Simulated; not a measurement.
All numbers below come from DFT PBE, scalar-relativistic, plane waves, PAW. All cells share a 420 eV cutoff and Γ-centred k meshes spaced at most about 0.3 Å⁻¹ (about 0.25 or finer for metals, 2π included). No spin polarisation.

These are static total energies at zero pressure.

Two forms of MgZn2TeSe2 were relaxed alike.

A.

```yaml
crystal:
  lattice:
    - [5.21467, 0.00000, 0.00000]
    - [0.00000, 5.21467, 0.00000]
    - [0.00000, 0.00000, 5.74848]
  atoms:
    - { symbol: Mg, position: [0.00000, 0.00000, 0.50000] }
    - { symbol: Zn, position: [0.00000, 0.50000, 0.00000] }
    - { symbol: Zn, position: [0.50000, 0.00000, 0.00000] }
    - { symbol: Te, position: [0.00000, 0.00000, 0.00000] }
    - { symbol: Se, position: [0.50000, 0.50000, 0.25231] }
    - { symbol: Se, position: [0.50000, 0.50000, 0.74769] }
```

B.

```yaml
crystal:
  lattice:
    - [-2.35900, 2.35900, 7.32292]
    - [2.35900, -2.35900, 7.32292]
    - [2.35900, 2.35900, -7.32292]
  atoms:
    - { symbol: Mg, position: [0.50000, 0.50000, 0.00000] }
    - { symbol: Zn, position: [0.18602, 0.18602, 0.00000] }
    - { symbol: Zn, position: [0.81398, 0.81398, 0.00000] }
    - { symbol: Te, position: [0.00000, 0.00000, 0.00000] }
    - { symbol: Se, position: [0.75000, 0.25000, 0.50000] }
    - { symbol: Se, position: [0.25000, 0.75000, 0.50000] }
```

Task: Which is lower in energy, and by how much?

Result: B is lower, by 251 meV/atom. A has space group P4/mmm (No. 123), 26.1 Å³/atom and no gap on its mesh; B has space group I4/mmm (No. 139), 27.2 Å³/atom and no gap. Counting Se or Te atoms around Mg and Zn (for each partner element, those within 1.25 times its shortest distance or 1.15 times the sum of covalent radii, where it is the nearest in units of that sum or under 1.3; a plus sign parts groups by distance over the sum of covalent radii; the shortest distance is added where it exceeds 1.18 times the sum of covalent radii), A has Mg 2, Zn 2+4 and B has Mg 4 from 3.3 Å, Zn 5. The lower one is the more open, so pressure narrows the difference. In A, Mg has 2 Te at 2.87 Å; Zn has 2 Te at 2.61 Å and 4 Se at 2.98 Å; around Te lie 4 Zn at 2.61 Å and 2 Mg at 2.87 Å; Se has 2 Se at 2.85–2.90 Å and 4 Zn at 2.98 Å. In B, Mg has 4 Te at 3.34 Å; around Zn lie 4 Se at 2.54 Å and 1 Te at 2.72 Å; Te has 2 Zn at 2.72 Å and 4 Mg at 3.34 Å; Se is surrounded by 4 Zn at 2.54 Å. Both come from invented guesses. The lowest form computed isn't among them: it has space group P-3m1 (No. 164), 21.5 Å³/atom and lies 0.32 eV/atom below the best shown.

Spin–orbit coupling, which can matter for Te, is left out. Cells relaxed within their symmetry can be saddle points. Some types were kept out of the candidates beforehand, so the set may lack a known form.
